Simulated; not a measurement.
An input:

```yaml
crystal:
  lattice:
    - [4.5500494891, 0.0, 0.0]
    - [-2.2750247446, 3.9404584461, 0.0]
    - [0.0, 0.0, 2.9212349825]
  atoms:
    - { symbol: Ga, position: [0.0, 0.0, 0.0] }
    - { symbol: Ga, position: [0.3333333333, 0.6666666667, 0.5] }
    - { symbol: Ga, position: [0.6666666667, 0.3333333333, 0.5] }
hamiltonian:
  xc: revpbe
  pseudopotentials:
    kind: paw
    paw:
      Ga: "pseudopotentials/Ga.paw"
basis:
  ecutwfc: 420
  fft_grid_basis: typed
kpoints:
  mp_grid: { grid: [9, 9, 12], shift: [0, 0, 0] }
magnetization:
  spin_polarized: false
scf:
  occupations: { method: fermi_dirac, width: 0.1 }
  lower_state_search: "off"
output:
  stress: true
  write_density: true
  write_potential: true
  elf: true
  volumetric_format: npy
```

Output

```
Engine: dft, aarch64-unknown-linux-gnu
Pseudopotentials: kind: paw
Pseudopotential: Ga, paw, valence charge 13, recommended cutoff 420 eV (normal) 
Functional definition: revPBE
  parameter kappa = 1.245
  parameter beta = 0.06672455060314922
  exchange = pbe_x(kappa = kappa, mu = beta*pi^2/3)
  correlation = pbe_c(beta = beta)
Crystal: 3 atoms, lattice volume = 52.376 Å³
Basis set: ecut = 420 eV, 1011 PW (Γ)
Bands: 24, of which v1, the nominal top of the filled ones, is band 20 counted from 1 (19 counted from 0)
Symmetry: 24 space group operations
Space group: P6/mmm (ITA 191), of the structure as read, at distance tolerance 3.7e-5 Å
k-points: 84 of 972
Non-local potential: Ga, projectors of the file, l = 0: 2, l = 1: 2, l = 2: 3, l = 3: 1
PAW form: soft (Blöchl's): semilocal exchange-correlation on the pseudo side does not see the compensation charge
PAW frozen core: Ga, regenerated for the run's functional, and the local potential with it (the file was generated under x = pbe(κ = 0.804, μ = 0.2195149727645171), c = pbe(β = 0.06672455060314922))
PAW one-centre angular grid: Ga, 590 points (default); XC on 64 Gauss nodes
Initial density: superposition of atomic densities (neutral atoms: chi_scale 0, normalization atom), corrected by the library's trained network
Initial wavefunctions: pseudopotential atomic-orbital guess
Functional: x = revpbe(κ = 1.245, μ = 0.2195149727645171), c = pbe(β = 0.06672455060314922)
SCF iter   1: F=—  HF=-11360.721562 eV  |F-HF|=—  |Δ(HF+E_count)|=         —  Δρ=4.04e-3  dr2=2.98e-3  ethr=1.77e-3  ⟨swp⟩=5.2  Hψ=8183  notcnv=0
SCF iter   2: F=—  HF=-11360.719991 eV  |F-HF|=—  |Δ(HF+E_count)|=   1.57e-3  Δρ=1.30e-3  dr2=6.44e-4  ethr=7.64e-6  ⟨swp⟩=2.0  Hψ=4020  notcnv=0
SCF iter   3: F=—  HF=-11360.719862 eV  |F-HF|=—  |Δ(HF+E_count)|=   1.29e-4  Δρ=9.00e-4  dr2=1.67e-4  ethr=1.65e-6  ⟨swp⟩=2.0  Hψ=3620  notcnv=0
SCF iter   4: F=—  HF=-11360.719908 eV  |F-HF|=—  |Δ(HF+E_count)|=   4.64e-5  Δρ=4.50e-4  dr2=7.68e-5  ethr=4.29e-7  ⟨swp⟩=2.1  Hψ=3246  notcnv=0
SCF iter   5: F=—  HF=-11360.719894 eV  |F-HF|=—  |Δ(HF+E_count)|=   1.49e-5  Δρ=1.29e-4  dr2=4.50e-6  ethr=1.97e-7  ⟨swp⟩=2.0  Hψ=3184  notcnv=0
SCF iter   6: F=—  HF=-11360.719893 eV  |F-HF|=—  |Δ(HF+E_count)|=   1.04e-6  Δρ=2.25e-5  dr2=1.33e-7  ethr=1.15e-8  ⟨swp⟩=2.0  Hψ=3644  notcnv=0
SCF iter   7: F=-11360.719893 eV  HF=-11360.719893 eV  |F-HF|=3.04e-8  |Δ(HF+E_count)|=   5.78e-8  Δρ=8.11e-6  dr2=1.57e-8  ethr=2.56e-10  ⟨swp⟩=8.9  Hψ=14843  notcnv=0
SCF 1 converged in 7 iterations: F = -11360.719893 eV  dr2 = 1.57e-8
SCF converged after 7 iterations
Free energy (F): -11360.719893 eV
Harris-Foulkes:  -11360.719893 eV  (|F-HF|=3.04e-8)
Internal energy: -11360.671149 eV  (E = F + TS)
E sigma→0 (E₀):  -11360.695521 eV
Entropy (-TS):   -0.048743 eV (-16.248 meV/atom)
Fermi energy:    10.883990 eV
--- Per-component energies (eV) ---
  E_band       = -63.832050
  E_kinetic    = 346.239698
  E_local      = -5196.246588  (includes V_loc(G=0)·N_el)
  E_nonlocal   = 1266.508067
  E_hartree    = 2454.918518
  E_xc         = -209.645579
  E_vxc        = -175.947204  (∫ρ·V_xc dr)
  E_paw        = -5968.277566  (= ΣΔE_a)
  E_vpaw       = -1214.234734  (= ΣTr[D̂ρ^β])
  E_aug_tail   = -0.000269  (compensation charges beyond the density's cutoff)
  E_ewald      = -4053.899323
  E_core_change = -0.268107  (= ΣΔE_core)
  E_smearing   = -0.048743  (= −TS)
  E_closure    = 0.000000  (closes the sum)
  Σ components = -11360.719893   (vs F -11360.719893, Δ=0.00e0)
--- Stress (GPa, compression-positive) ---
        8.155074       0.000000       0.000000
        0.000000       8.155074       0.000000
        0.000000       0.000000       6.736049
  P = ⅓ Tr σ = 7.6821 GPa (76.821 kbar)
--- Band table (eV; the first three rows and the last of 84) ---
  k-point 0: bands = ["-4.2998", "-4.0915", "-4.0915", "-4.0702", "-4.0457", "-4.0057", "-4.0057", "-3.9860", "-3.9860", "-3.9857", "-3.9857", "-3.9782", "-3.9782", "-3.8072", "-3.8072", "-0.7673", "8.5511", "8.8246", "9.5403", "9.5403", "9.7271", "9.7271", "16.0112", "19.5656"]
  k-point 1: bands = ["-4.2840", "-4.0912", "-4.0912", "-4.0555", "-4.0478", "-4.0478", "-4.0270", "-4.0205", "-4.0205", "-3.9533", "-3.9533", "-3.9505", "-3.9505", "-3.8096", "-3.8096", "-0.6422", "8.6400", "8.9348", "9.6564", "9.6564", "9.8597", "9.8597", "14.4894", "21.3189"]
  k-point 2: bands = ["-4.2411", "-4.1084", "-4.1084", "-4.0830", "-4.0830", "-4.0643", "-4.0643", "-4.0159", "-3.9756", "-3.9390", "-3.9390", "-3.9154", "-3.9154", "-3.8137", "-3.8137", "-0.2651", "8.8709", "9.2688", "9.9976", "9.9976", "10.2547", "10.2547", "12.2134", "20.5380"]
  k-point 83: bands = ["-4.2486", "-4.2261", "-4.1032", "-4.1032", "-4.0852", "-4.0852", "-4.0773", "-4.0773", "-3.9381", "-3.9381", "-3.9288", "-3.8185", "-3.7785", "-3.7785", "-3.7602", "6.3798", "6.3798", "7.0309", "7.2440", "8.0971", "8.0971", "15.3580", "16.8909", "16.8909"]
```

The revPBE equation of state behind this (3 atoms in its input) took 4.2 s of wall time on 2 threads (processor not recorded). The program was a development build.
